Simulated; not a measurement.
This guess for Bi2CCl2 is about to be relaxed.

```xyz
5
Lattice="4.3752 0.0000 0.0000 -2.1876 3.7890 0.0000 0.0000 0.0000 7.0869" Properties=species:S:1:pos:R:3 pbc="T T T"
Bi    2.1876    1.2630    5.3362
Bi    0.0000    2.5260    1.7507
C     0.0000    0.0000    0.0000
Cl    0.0000    2.5260    4.5188
Cl    2.1876    1.2630    2.5681
```

Method: DFT PBE, scalar-relativistic, plane waves, PAW. Cutoff 420 eV, Gaussian smearing, Γ-centred meshes. Cell and atoms relax first on a coarse mesh and then on a finer one. In between, the cell is made exact in the group found at 0.06 Å. In metals the finer mesh still leaves noise of several meV/atom or more. The steps can't lower the symmetry of their start. No spin polarisation.

A guess keeps its type if space group and coordination stay and the shape of the cell changes little (axis ratios within about 15 %, angles within 6°); the volume may change.

Q: Does this structure survive the relaxation?

A: It doesn't keep its type. The symmetry stays P-3m1 (No. 164). The volume per atom grows by 12.4 %, from 23.5 to 26.4 Å³. The shortest distance goes from 2.65 Å (Bi–Cl) to 2.61 Å (Bi–C). The ratio c/a of the conventional cell changes by a factor of 1.65. Counting neighbours within 15 % of an atom's shortest distance, the start has Bi 4, C 6, Cl 4 and the end Bi 6, C 6, Cl 3. In detail, at the end Bi is surrounded by 3 C at 2.61 Å and 3 Cl at 2.91 Å; around C lie 6 Bi at 2.61 Å; around Cl lie 3 Bi at 2.91 Å.

```cif
data_structure
_symmetry_space_group_name_H-M 'P 1'
_symmetry_Int_Tables_number 1
_cell_length_a 3.8454
_cell_length_b 3.8454
_cell_length_c 10.3077
_cell_angle_alpha 90.000
_cell_angle_beta 90.000
_cell_angle_gamma 120.000
_cell_volume 132.00
loop_
_atom_site_label
_atom_site_type_symbol
_atom_site_fract_x
_atom_site_fract_y
_atom_site_fract_z
_atom_site_occupancy
Bi1 Bi 0.66667 0.33333 0.86673 1
Bi2 Bi 0.33333 0.66667 0.13327 1
C1 C 0.00000 0.00000 0.00000 1
Cl1 Cl 0.33333 0.66667 0.68484 1
Cl2 Cl 0.66667 0.33333 0.31516 1
```

The last run used a 12×12×4 mesh (in the run's order of axes) for its 5-atom cell and Gaussian smearing of 0.10 eV. No dispersion correction is applied, so the spacing and binding between layers, chains or molecules are poorly described. Spin–orbit coupling, which can matter for Bi, is left out. A structure relaxed within its symmetry needn't be a true minimum.

Wall time of the runs with 5 atoms in the input, where recorded: PBE single point, 3.7 s; PBE cell relaxation (2 runs), 75 s to 2.5 min each. They ran on one thread of Intel Xeon at 2.6 GHz (Ice Lake). Launch command: `dft run input.yaml --threads 1 --pin off --max-ram 2560MiB --backend cpu --events-out ev --progress --plain --runs-dir out`. Each time covers all that its run computed. The hosts were shared with other jobs. The program was a development build.
